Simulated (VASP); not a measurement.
# CaSe: relaxed cell and band gap, by functional

CaSe, Fm-3m (no. 225), 2 atoms in the cell.

| Functional | Volume (Å³/atom) | Change from the starting volume (fraction) | Gap, path and mesh (eV) | Time (s) |
|---|---|---|---|---|
| TM (libxc) | 25.80 | -0.001 | 2.13 | 156 |
| tau-HCTH (libxc) | 27.32 | 0.058 | 2.49 | 141 |
| revM06-L (libxc) | 27.17 | 0.052 | 3.25 | 427 |
| M11-L (libxc) | 27.55 | 0.067 | 3.00 | 470 |
| MN15-L (libxc) | 28.26 | 0.094 | 2.75 | 386 |

## Input of the first row

INCAR.step1:
```
PREC     = Accurate       # precision mode
ENCUT    = 600            # plane-wave cutoff, eV
EDIFF    = 1E-5           # SCF threshold, eV
ISMEAR   = 0              # smearing method
SIGMA    = 0.02           # smearing width, eV
LREAL    = False          # projectors in reciprocal space
LASPH    = True           # aspherical terms in the spheres
GGA_COMPAT= False        
ALGO     = Normal         # electronic algorithm
NELM     = 150            # most SCF steps
ISIF     = 2              # what is computed and relaxed
LWAVE    = True           # write WAVECAR
LCHARG   = False          # write CHGCAR
GGA      = PE             # functional
KPAR     = 2             
```

INCAR.step2, as INCAR.step1 but for:
```
- EDIFF = 1E-5
- ISIF = 2
- LWAVE = True
- GGA = PE
+ EDIFF = 1E-7
+ ISIF = 3
+ LWAVE = False
+ METAGGA = LIBXC
+ LIBXC1 = MGGA_X_TM
+ LIBXC2 = MGGA_C_TM
+ LMIXTAU = True
+ IBRION = 2
+ EDIFFG = -0.005
+ NSW = 60
+ ISTART = 1
```

INCAR.step3, as INCAR.step2 but for:
```
- NSW = 60
- ISTART = 1
+ NSW = 40
```

INCAR.step4, as INCAR.step3 but for:
```
- ISIF = 3
- IBRION = 2
- EDIFFG = -0.005
- NSW = 40
+ ISIF = 2
+ NBANDS = 15
```

KPOINTS:
```
k-points
0
Gamma
  6 6 6
```

KPOINTS_OPT:
```
path GXWKGLUWLK,UX
8
line-mode
reciprocal
 0.0000000000  0.0000000000  0.0000000000  G
 0.5000000000  0.0000000000  0.5000000000  X

 0.5000000000  0.0000000000  0.5000000000  X
 0.5000000000  0.2500000000  0.7500000000  W

 0.5000000000  0.2500000000  0.7500000000  W
 0.3750000000  0.3750000000  0.7500000000  K

 0.3750000000  0.3750000000  0.7500000000  K
 0.0000000000  0.0000000000  0.0000000000  G

 0.0000000000  0.0000000000  0.0000000000  G
 0.5000000000  0.5000000000  0.5000000000  L

 0.5000000000  0.5000000000  0.5000000000  L
 0.6250000000  0.2500000000  0.6250000000  U

 0.6250000000  0.2500000000  0.6250000000  U
 0.5000000000  0.2500000000  0.7500000000  W

 0.5000000000  0.2500000000  0.7500000000  W
 0.5000000000  0.5000000000  0.5000000000  L

 0.5000000000  0.5000000000  0.5000000000  L
 0.3750000000  0.3750000000  0.7500000000  K

 0.6250000000  0.2500000000  0.6250000000  U
 0.5000000000  0.0000000000  0.5000000000  X
```

POSCAR.step1:
```
CaSe
1.0
    0.0000000000      2.9560000000      2.9560000000
    2.9560000000      0.0000000000      2.9560000000
    2.9560000000      2.9560000000      0.0000000000
Se Ca
1 1
Direct
    0.5000000000      0.5000000000      0.5000000000
    0.0000000000      0.0000000000      0.0000000000
```

Commands (each step's output is kept before the next begins):
```
cat potpaw_PBE.64/Se/POTCAR potpaw_PBE.64/Ca_sv/POTCAR > POTCAR
cp INCAR.step1 INCAR
cp POSCAR.step1 POSCAR
mpirun -np 2 vasp_std > vasp.out
cp INCAR.step2 INCAR
mpirun -np 2 vasp_std > vasp.out
cp CONTCAR POSCAR
rm WAVECAR CHG
cp INCAR.step3 INCAR
mpirun -np 2 vasp_std > vasp.out
cp CONTCAR POSCAR
rm WAVECAR CHG
cp INCAR.step4 INCAR
mpirun -np 2 vasp_std > vasp.out
```

Changes of the last row against the first:
```
(steps 2 and 3 and 4)
- ALGO = Normal
- LIBXC1 = MGGA_X_TM
- LIBXC2 = MGGA_C_TM
+ ALGO = All
+ LIBXC1 = MGGA_X_MN15_L
+ LIBXC2 = MGGA_C_MN15_L
```

VASP 6.6.1 took 156 s on 2 cores (Intel Xeon 6975P-C (Granite Rapids)), a shared host.
